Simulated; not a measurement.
input.yaml

```yaml
crystal:
  lattice:
    - [-3.1687353313, 2.7680254903, 1.33668724]
    - [2.7680254903, -3.1687353313, 1.33668724]
    - [2.3094707417, 2.3094707417, -2.0705880476]
  atoms:
    - { symbol: Al, position: [0.9887898961, 0.0112101039, 1.0] }
    - { symbol: Al, position: [0.7612101039, 0.2387898961, 0.5] }
hamiltonian:
  xc: r2scan
  pseudopotentials:
    kind: paw
    paw:
      Al: "pseudopotentials/Al.paw"
basis:
  ecutwfc: 500
  fft_grid_basis: typed
kpoints:
  mp_grid: { grid: [18, 18, 12], shift: [0, 0, 0] }
magnetization:
  spin_polarized: false
scf:
  occupations: { method: fermi_dirac, width: 0.1 }
  lower_state_search: "off"
output:
  stress: true
```

Output

```
Engine: dft, x86_64-unknown-linux-gnu
Pseudopotentials: kind: paw
Pseudopotential: Al, paw, valence charge 3, recommended cutoff 500 eV (meta_gga) 
Functional definition: r2SCAN
  parameter k0 = 0.174
  parameter k1 = 0.065
  parameter a1 = 4.9479
  exchange = r2scan_x(k0 = k0, k1 = k1, a1 = a1)
  correlation = r2scan_c
Crystal: 2 atoms, lattice volume = 31.728 Å³
Basis set: ecut = 500 eV, 779 PW (Γ), exchange–correlation on 144×144×120 points (64 copies of the dense FFT grid, shifted against one another)
Bands: 7, of which v1, the nominal top of the filled ones, is band 3 counted from 1 (2 counted from 0)
Symmetry: 4 space group operations
Space group: C2/c (ITA 15), of the structure as read, at distance tolerance 3.2e-5 Å
k-points: 1037 of 3888
Non-local potential: Al, projectors of the file, l = 0: 2, l = 1: 2, l = 2: 1
PAW form: soft (Blöchl's): semilocal exchange-correlation on the pseudo side does not see the compensation charge
PAW frozen core: Al, regenerated for the run's functional (the file was generated under x = pbe(κ = 0.804, μ = 0.2195149727645171), c = pbe(β = 0.06672455060314922))
PAW one-centre angular grid: Al, 302 points (default); XC on 160 Gauss nodes
Initial density: superposition of atomic densities (neutral atoms: chi_scale 0, normalization atom), corrected by the library's trained network
Initial wavefunctions: pseudopotential atomic-orbital guess
Functional: x = r2scan, c = r2scan; τ floored in thin density (d = 2e-4 eV/Å³)
SCF iter   1: F=-1080.535493 eV  HF=-1080.521152 eV  |F-HF|=1.43e-2  |Δ(HF+E_count)|=         —  Δρ=2.57e-3  dr2=2.28e-3  dr2_τ=1.14e-2  ethr=1.77e-3  ⟨swp⟩=5.2  Hψ=60076  notcnv=0
SCF iter   2: F=-1080.536868 eV  HF=-1080.537147 eV  |F-HF|=2.79e-4  |Δ(HF+E_count)|=   1.60e-2  Δρ=2.20e-3  dr2=1.70e-3  dr2_τ=7.37e-6  ethr=3.80e-5  ⟨swp⟩=2.0  Hψ=22778  notcnv=0  defer=36
SCF iter   3: F=-1080.536857 eV  HF=-1080.536763 eV  |F-HF|=9.38e-5  |Δ(HF+E_count)|=   3.84e-4  Δρ=4.29e-4  dr2=6.56e-5  dr2_τ=2.42e-6  ethr=2.84e-5  ⟨swp⟩=1.9  Hψ=9094  notcnv=0  defer=36
SCF iter   4: F=-1080.536901 eV  HF=-1080.536884 eV  |F-HF|=1.68e-5  |Δ(HF+E_count)|=   1.21e-4  Δρ=1.72e-4  dr2=8.53e-6  dr2_τ=1.45e-7  ethr=1.09e-6  ⟨swp⟩=2.0  Hψ=10400  notcnv=0  defer=36
SCF iter   5: F=-1080.536906 eV  HF=-1080.536902 eV  |F-HF|=4.65e-6  |Δ(HF+E_count)|=   1.79e-5  Δρ=8.62e-5  dr2=1.95e-6  dr2_τ=2.40e-8  ethr=1.42e-7  ⟨swp⟩=2.0  Hψ=10384  notcnv=0  defer=36
SCF iter   6: F=-1080.536908 eV  HF=-1080.536908 eV  |F-HF|=2.66e-7  |Δ(HF+E_count)|=   6.30e-6  Δρ=2.01e-5  dr2=1.05e-7  dr2_τ=8.44e-10  ethr=3.26e-8  ⟨swp⟩=2.0  Hψ=10618  notcnv=0  defer=36
SCF iter   7: F=-1080.536908 eV  HF=-1080.536908 eV  |F-HF|=4.89e-9  |Δ(HF+E_count)|=   3.60e-7  Δρ=2.61e-6  dr2=1.77e-9  dr2_τ=1.88e-11  ethr=1.67e-9  ⟨swp⟩=4.1  Hψ=20282  notcnv=0
SCF 1 converged in 7 iterations: F = -1080.536908 eV  dr2 = 1.77e-9
SCF converged after 7 iterations
Free energy (F): -1080.536908 eV
Harris-Foulkes:  -1080.536908 eV  (|F-HF|=4.89e-9)
Internal energy: -1080.512228 eV  (E = F + TS)
E sigma→0 (E₀):  -1080.524568 eV
Entropy (-TS):   -0.024680 eV (-12.340 meV/atom)
Fermi energy:    8.336647 eV
--- Per-component energies (eV) ---
  E_band       = 20.741817
  E_kinetic    = 48.089245
  E_local      = 18.766656  (includes V_loc(G=0)·N_el)
  E_nonlocal   = 20.124615
  E_hartree    = 0.823878
  E_xc         = -74.115510
  E_vxc        = -63.195988  (∫ρ·V_xc dr)
  E_paw        = -946.598297  (= ΣΔE_a)
  E_vpaw       = -7.175742  (= ΣTr[D̂ρ^β])
  E_aug_tail   = -0.000002  (compensation charges beyond the density's cutoff)
  E_vtau       = 2.485226  (kinetic-family band-sum trace: ∫τ·v_τ [+ j·A + Jᵃ·Aᵃ] dr)
  E_ewald      = -147.482598
  E_core_change = -0.120216  (= ΣΔE_core)
  E_smearing   = -0.024680  (= −TS)
  E_closure    = 0.000000  (closes the sum)
  Σ components = -1080.536908   (vs F -1080.536908, Δ=0.00e0)
--- Stress (GPa, compression-positive) ---
        8.077504      -0.431544       0.204488
       -0.431544       8.077504       0.204488
        0.204488       0.204488       6.794320
  P = ⅓ Tr σ = 7.6498 GPa (76.498 kbar)
```

Command:

```sh
dft run input.yaml --threads 1 --pin off --max-ram 3584MiB --backend cpu --events-out ev --progress --plain --runs-dir out
```

On 1 thread of Intel(R) Xeon(R) Platinum 8259CL CPU @ 2.50GHz (Skylake/Cascade Lake) (shared host) this took about 48 s of wall time and 48 s of CPU time.
